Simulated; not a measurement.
## As: pressure against volume per atom

Periodic Kohn-Sham DFT of a crystal at fixed atoms; pressure and stress are positive in compression; the energy is the free energy less that of spherical unpolarised free atoms; site moments are those in the method's own spheres, positive along +z. The results are calculated, by an electronic-structure code.

Cell of the first row (space group Pm-3m, No. 221):
```
CELL_PARAMETERS angstrom
2.67410 0.00000 0.00000
0.00000 2.67410 0.00000
0.00000 0.00000 2.67410
ATOMIC_POSITIONS crystal
As 0.00000 0.00000 0.00000
```

Settings of every row: method frozen-core PAW; functional PBE; relativity scalar; k mesh 13x13x13; filling fermi-dirac; smearing width 0.03 eV; wave cutoff 420 eV; paw set soft_2.

Atom start moment: 0 on all atoms.

Limits: the cell comes from a prototype or a list of computed structures and needn't be the stable phase.

```
row  volume per atom (Å³)  pressure (GPa)
  1                19.121           5.786
  2                19.924           1.753
  3                20.331               ?
  4                20.737          -1.517
  5                21.551          -4.074
```

Question: what pressure should row 3 give?

Worked fit of pressure. Take u = (V_r/V)^(2/3) − 1 with V_r = 20.331 Å³ an atom, which is twice the finite (Eulerian) strain; such expansions in the strain, on which the Birch-Murnaghan equation of state is built, carry the rest volume and the bulk modulus. The shown rows have u = 0.04175, 0.01357, -0.0131, -0.03811. Least squares give pressure = 0.0213 + 122.107 × u + 383.28 × u² GPa; a straight line predicts inner rows, each left out in turn, worse (root mean square 0.39 against 0.0096 GPa). The rows lie off it by -0.001, 0.004, -0.004, 0.002. The pressure vanishes at u = -0.0002, or V = 20.34 Å³ an atom, and there the bulk modulus at fixed shape and fractions is B = −V dP/dV = (2/3)(1 + u) dP/du = 81.3 GPa. The withheld row has u = 0, so the fit gives 0.0213 + 122.107 × (0) + 383.28 × (0)² = 0.021 GPa.

The calculation gave 0.023 GPa. The fit lies 0.002 GPa (8.7 % of the value, 0.02 % of the column's range) below it; its largest miss of a shown row is 0.004 GPa.

Timing: 5 timed runs behind this took 2.4 to 6.4 s of wall time each (median 2.6 s), on one thread of Arm Neoverse V1. Launch command: `dft run input.yaml --threads 1 --pin off --max-ram 2048MiB --backend cpu --events-out ev --progress --plain --runs-dir out`. The hosts were shared with other jobs. The program was a development build.
